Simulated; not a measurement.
Level of theory: DFT PBE, scalar-relativistic, plane waves, PAW. Settings: cutoff 420 eV, Γ-centred meshes spaced at most about 0.3 Å⁻¹, and about 0.25 Å⁻¹ or finer for metals (2π included), Gaussian smearing. No spin polarisation.

Each guess is relaxed in cell and atoms at zero pressure, on a coarse mesh first where it starts far from rest and then on a converged one. The steps can't lower the symmetry of the start, but it can rise. Energies are static (0 K, no zero-point motion).

Two unrelaxed guesses for Hf3AlN4:

A.

```
CELL_PARAMETERS angstrom
4.87244 0.00000 0.00000
0.00000 4.87244 0.00000
0.00000 0.00000 4.87244
ATOMIC_POSITIONS crystal
Hf 0.50000 0.00000 0.50000
Hf 0.00000 0.50000 0.50000
Hf 0.50000 0.50000 0.00000
Al 0.00000 0.00000 0.00000
N 0.50000 0.50000 0.50000
N 0.00000 0.50000 0.00000
N 0.50000 0.00000 0.00000
N 0.00000 0.00000 0.50000
```

B.

```
CELL_PARAMETERS angstrom
3.38071 0.00000 0.00000
-1.69036 2.92778 0.00000
0.00000 0.00000 11.68671
ATOMIC_POSITIONS crystal
Hf 0.66667 0.33333 0.25000
Hf 0.66667 0.33333 0.75000
Hf 0.33333 0.66667 0.50000
Al 0.33333 0.66667 0.00000
N 0.00000 0.00000 0.87500
N 0.00000 0.00000 0.37500
N 0.00000 0.00000 0.12500
N 0.00000 0.00000 0.62500
```

Question: Which guess leads to the lower structure, and by how much?

Answer: A ends lower, by 37 meV/atom. A: Pm-3m at 14.5 Å³/atom → Pm-3m at 11.4 Å³/atom; B: P-6m2 at 14.5 Å³/atom → P-6m2 at 11.2 Å³/atom. Counting N atoms around Al and Hf (those within 1.25 times the shortest such distance or 1.15 times the sum of covalent radii), the end of A and the end of B both have Hf 6, Al 6. End of A. Conventional cell: a = 4.498 Å. Around Hf lie 6 N at 2.25 Å, 4 Al at 3.18 Å and 8 Hf at 3.18 Å; Al is surrounded by 6 N at 2.25 Å and 12 Hf at 3.18 Å; around N on a site of symmetry m-3m lie 6 Hf at 2.25 Å; 1 more site not described. End of B. Conventional cell: a = 3.095 Å, c = 10.800 Å. Around Hf on a site of symmetry -6m2 lie 6 N at 2.25 Å and 12 Hf at 3.09–3.27 Å; Al is surrounded by 6 N at 2.18 Å, 6 Al at 3.09 Å and 6 Hf at 3.21 Å; around N on its first site lie 6 Hf at 2.25 Å; 2 more sites not described.

Ends held by symmetry can be saddle points. Neither end is the lowest form computed: that has Hf and Al ordered on rock salt sites, space group P4/mmm (No. 123) and lies 84 meV/atom below the better end. Spin–orbit coupling, which can matter for Hf, is left out. A magnetic state wasn't ruled out in cells without spin, among them Pm-3m, P-6m2.

Some candidate types were left out of the draw beforehand, so a known form may be missing.
